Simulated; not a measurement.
The elements of this relaxed trial crystal are hidden behind letters.

```
lattice vectors (Å)
  -1.9288    1.9288    4.8202
   1.9288   -1.9288    4.8202
   1.9288    1.9288   -4.8202
fractional positions
X 0.7500 0.2500 0.5000
Z 0.0000 0.0000 0.0000
Q 0.2095 0.2095 0.0000
Q 0.9580 0.4580 0.5000
Q 0.5420 0.0420 0.5000
Q 0.7905 0.7905 0.0000
```

The calculation used DFT PBE, scalar-relativistic, plane waves, PAW. Plane waves to 420 eV, a 14×14×14 mesh through Γ for the 6-atom cell and 0.10 eV Gaussian smearing; collinear spin.

```
Space group                                 : I-4m2 (No. 119)
Conventional cell                           : a = 3.858 Å, c = 9.640 Å
Volume per atom                             : 11.96 Å³
Density                                     : 4.93 g/cm³
Formation energy                            : −1.87 eV/atom
Gap on the 14×14×14 mesh of the 6-atom cell : 0 eV (a metal)
Net moment per atom                         : 0.28 μB
```

Energies are uncorrected and count from the elements' standard states at the same level.

Question: X is a d-block element of period 4, Z is a d-block element of period 5 and Q is a p-block element of period 2. Which elements are they?

Answer: X = Ti, Z = Ru, Q = O, so the formula is TiRuO4. Density times volume gives a mean mass of 4.93 × 11.96/1.6605 = 35.5 u per atom, and this set has 35.5 u. Around Ti lie 6 O at 1.97–2.01 Å and 4 Ru at 3.09 Å; around Ru lie 6 O at 1.97–2.02 Å and 4 Ti at 3.09 Å; O on its first site has 2 Ti at 1.97 Å and 1 Ru at 2.02 Å; 1 more site not described. Other sets within the hints have nearly the same mass, so mass alone doesn't settle it; this one was computed.

Another magnetic order may lie lower. A structure relaxed within its symmetry needn't be a true minimum. Another cell of TiRuO4 relaxed alike, in Cmmm, lies 66 meV/atom lower, so this cell isn't the stable form at this level.

Wall-clock times with 6 atoms in the input, where recorded: PBE single point, 44 s; PBE cell relaxation (3 runs), 3.9 to 16 min each. They ran on one thread of Intel Xeon at 2.5 GHz (Skylake/Cascade Lake). Launch command: `dft run input.yaml --threads 1 --pin off --max-ram 2560MiB --backend cpu --events-out ev --progress --plain --runs-dir out`. This isn't a like-for-like benchmark. The hosts were shared with other jobs. The program was a development build.
